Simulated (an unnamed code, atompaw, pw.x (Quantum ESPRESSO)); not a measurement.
# From atom to crystal: PAW (atompaw) potential for Co (Z = 27)

- Element: cobalt (Co)
- Generator: atompaw 4.2.0.5
- Type: PAW
- Functional: PBE
- Relativity: scalar-relativistic
- Frozen core: [Ar]
- Valence charge: 9
- Reference configuration: 3d8 4s1 4p0
- Partial waves: 4s (bound): rc 2.82 bohr; 4s channel at 2.75 Ry: rc 3.84 bohr; 4p (bound, empty): rc 3.84 bohr; 4p channel at 0.85 Ry: rc 3.84 bohr; 3d (bound): rc 1.80 bohr; 3d channel at 0.8 Ry: rc 1.80 bohr
- Local potential: bessel scheme, radius 2.88 bohr
- Core correction: smooth core density matched at 3.20 bohr
- Augmentation charge: sinc compensation charge, radius 3.20 bohr; PAW radius 3.84 bohr; waves and projectors: custom rrkj gramschmidtortho

Crystal test: fcc Co in pw.x 7.5, no spin, 16³ k-points, Fermi–Dirac smearing 0.01 Ry, cutoffs 60/600 Ry. The reference is all-electron LAPW (unnamed code) with the same functional, mesh and smearing; V0 and B0 come from Birch–Murnaghan fits to the pressures at five volumes. Errors are pseudo minus all-electron; Δ is the rms difference of the E(V) curves that follow from these fits, minima aligned, over ±6 % about the mean V0. Mesh and smearing are coarse, so the numbers serve the comparison and aren't converged zero-temperature values; the lattice is a test structure that the element need not adopt. Spin polarisation and strong correlation are left out, which matters for this element.

```csv
V (Å³/atom),P all-electron (GPa),P pseudo (GPa)
9.863,13.76,242.40
10.122,6.11,208.80
10.382,-0.50,179.06
10.642,-6.23,152.71
10.901,-11.17,129.31
```

All-electron: a0 = 3.461 Å (V0 = 10.36 Å³/atom), B0 = 248.3 GPa.

Pseudopotential: converged, but broken (pressure over 100 GPa off). The pressure does not cross zero within the volumes sampled, so no fit is given. The largest radius (3.84 bohr) exceeds half the bond length (2.31 bohr), so the spheres overlap, which is one possible source of error among others. A pressure error of this size marks a broken potential; the numbers have no physical meaning.

Task: At the middle volume, how do free energy and pressure move when the wave cutoff is lowered (ecutrho held at 600 Ry)?

Result:

```csv
cutoff (Ry),shift of F (meV/atom),shift of P (GPa)
27,+652.7,-16.64
36,+236.9,+0.41
48,+29.8,-3.43
```

The run at the middle volume (145 k-points, 13 iterations) took about 18 s on one core of a shared host (Intel(R) Xeon(R) 6975P-C, 192 threads, 1512 GiB, load 90).
